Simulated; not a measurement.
Input

```yaml
crystal:
  lattice:
    - [2.9735852049, 0.0, 0.0]
    - [-1.4867926025, 2.5752003278, 0.0]
    - [0.0, 0.0, 5.299220983]
  atoms:
    - { symbol: Ta, position: [0.3333333333, 0.6666666667, 0.25] }
    - { symbol: Ta, position: [0.6666666667, 0.3333333333, 0.75] }
hamiltonian:
  xc: pbesol
  pseudopotentials:
    kind: paw
    paw:
      Ta: "pseudopotentials/Ta.paw"
basis:
  ecutwfc: 420
  fft_grid_basis: typed
kpoints:
  mp_grid: { grid: [14, 14, 7], shift: [0, 0, 0] }
magnetization:
  spin_polarized: false
scf:
  occupations: { method: fermi_dirac, width: 0.1 }
  lower_state_search: "off"
output:
  stress: true
  write_density: true
  write_potential: true
  elf: true
  volumetric_format: npy
```

Output

```
Warning: the record states the generating functional pbe (its physics header spells it `PBE`), which answers neither for hamiltonian.xc's functional nor for the pbesol family's — results may be inconsistent (PPs are generated against a specific XC)
Engine: dft, aarch64-unknown-linux-gnu
Pseudopotentials: kind: paw
Pseudopotential: Ta, paw, valence charge 13, recommended cutoff 420 eV (normal) 
Functional definition: PBEsol
  exchange = pbesol_x
  correlation = pbesol_c
Crystal: 2 atoms, lattice volume = 40.579 Å³
Basis set: ecut = 420 eV, 761 PW (Γ)
Bands: 17, of which v1, the nominal top of the filled ones, is band 13 counted from 1 (12 counted from 0)
Symmetry: 24 space group operations
Space group: P63/mmc (ITA 194), of the structure as read, at distance tolerance 3.4e-5 Å
k-points: 96 of 1372
Non-local potential: Ta, projectors of the file, l = 0: 3, l = 1: 2, l = 2: 2, l = 3: 1
PAW form: soft (Blöchl's): semilocal exchange-correlation on the pseudo side does not see the compensation charge
PAW frozen core: Ta, regenerated for the run's functional, and the local potential with it (the file was generated under x = pbe(κ = 0.804, μ = 0.2195149727645171), c = pbe(β = 0.06672455060314922))
PAW one-centre angular grid: Ta, 590 points (default); XC on 64 Gauss nodes
Initial density: superposition of atomic densities (neutral atoms: chi_scale 0, normalization atom), corrected by the library's trained network
Initial wavefunctions: pseudopotential atomic-orbital guess
Functional: x = pbesol(κ = 0.804, μ = 0.12345679012345678), c = pbesol(β = 0.046)
SCF iter   1: F=—  HF=-19612.182677 eV  |F-HF|=—  |Δ(HF+E_count)|=         —  Δρ=5.62e-3  dr2=8.47e-3  ethr=1.77e-3  ⟨swp⟩=5.1  Hψ=7389  notcnv=0
SCF iter   2: F=—  HF=-19612.181531 eV  |F-HF|=—  |Δ(HF+E_count)|=   1.15e-3  Δρ=3.44e-3  dr2=3.71e-3  ethr=3.26e-5  ⟨swp⟩=1.4  Hψ=2515  notcnv=0
SCF iter   3: F=—  HF=-19612.180611 eV  |F-HF|=—  |Δ(HF+E_count)|=   9.20e-4  Δρ=4.31e-4  dr2=3.42e-5  ethr=1.43e-5  ⟨swp⟩=2.0  Hψ=1951  notcnv=0
SCF iter   4: F=—  HF=-19612.180603 eV  |F-HF|=—  |Δ(HF+E_count)|=   7.44e-6  Δρ=1.02e-4  dr2=2.73e-6  ethr=1.32e-7  ⟨swp⟩=2.2  Hψ=2392  notcnv=0
iter 5 did not close the SCF: its close was put off for the readings that it lacked (scf_convergence_deferred on its scf_iter line)
SCF iter   5: F=-19612.180603 eV  HF=-19612.180603 eV  |F-HF|=2.13e-8  |Δ(HF+E_count)|=   3.61e-7  Δρ=1.94e-5  dr2=6.84e-8  ethr=1.05e-8  ⟨swp⟩=2.2  Hψ=2058  notcnv=0
SCF iter   6: F=-19612.180603 eV  HF=-19612.180603 eV  |F-HF|=1.46e-9  |Δ(HF+E_count)|=   1.49e-8  Δρ=3.61e-6  dr2=3.10e-9  ethr=2.63e-10  ⟨swp⟩=5.6  Hψ=9596  notcnv=0
SCF 1 converged in 6 iterations: F = -19612.180603 eV  dr2 = 3.10e-9
SCF converged after 6 iterations
Free energy (F): -19612.180603 eV
Harris-Foulkes:  -19612.180603 eV  (|F-HF|=1.46e-9)
Internal energy: -19612.086864 eV  (E = F + TS)
E sigma→0 (E₀):  -19612.133733 eV
Entropy (-TS):   -0.093739 eV (-46.870 meV/atom)
Fermi energy:    16.469787 eV
--- Per-component energies (eV) ---
  E_band       = -274.153991
  E_kinetic    = 724.581872
  E_local      = -1243.475618  (includes V_loc(G=0)·N_el)
  E_nonlocal   = 32.969860
  E_hartree    = 421.836343
  E_xc         = -430.734335
  E_vxc        = -403.399896  (∫ρ·V_xc dr)
  E_paw        = -16543.710108  (= ΣΔE_a)
  E_vpaw       = -228.502108  (= ΣTr[D̂ρ^β])
  E_aug_tail   = 0.000258  (compensation charges beyond the density's cutoff)
  E_ewald      = -2573.982430
  E_core_change = 0.427293  (= ΣΔE_core)
  E_smearing   = -0.093739  (= −TS)
  E_closure    = 0.000000  (closes the sum)
  Σ components = -19612.180603   (vs F -19612.180603, Δ=0.00e0)
--- Stress (GPa, compression-positive) ---
      -18.471997       0.000000      -0.000000
        0.000000     -18.471997      -0.000000
       -0.000000      -0.000000     -17.421568
  P = ⅓ Tr σ = -18.1219 GPa (-181.219 kbar)
--- Band table (eV; the first three rows and the last of 96) ---
  k-point 0: bands = ["-51.2391", "-51.1982", "-18.0452", "-17.4218", "-17.3129", "-17.3129", "-17.2491", "-17.2491", "8.6433", "11.8483", "16.0204", "16.2188", "17.0847", "17.0847", "17.5855", "17.5855", "19.2237"]
  k-point 1: bands = ["-51.2371", "-51.2002", "-18.0156", "-17.4541", "-17.3097", "-17.3097", "-17.2523", "-17.2523", "8.8042", "11.7394", "15.9364", "15.9839", "17.0633", "17.0633", "17.5210", "17.5210", "19.3774"]
  k-point 2: bands = ["-51.2315", "-51.2059", "-17.9322", "-17.5438", "-17.3009", "-17.3009", "-17.2612", "-17.2612", "9.2641", "11.3675", "15.5797", "15.7257", "17.0410", "17.0410", "17.3653", "17.3653", "19.7707"]
  k-point 95: bands = ["-51.1511", "-51.1504", "-17.9488", "-17.9384", "-17.8148", "-17.7867", "-17.5305", "-17.5209", "14.0046", "14.1915", "14.8700", "14.9035", "15.7987", "15.8756", "17.7546", "18.2293", "21.0869"]
```

The PBEsol equation of state behind this (2 atoms in its input) took 2.2 s on 2 threads (processor not recorded). The program was a development build.
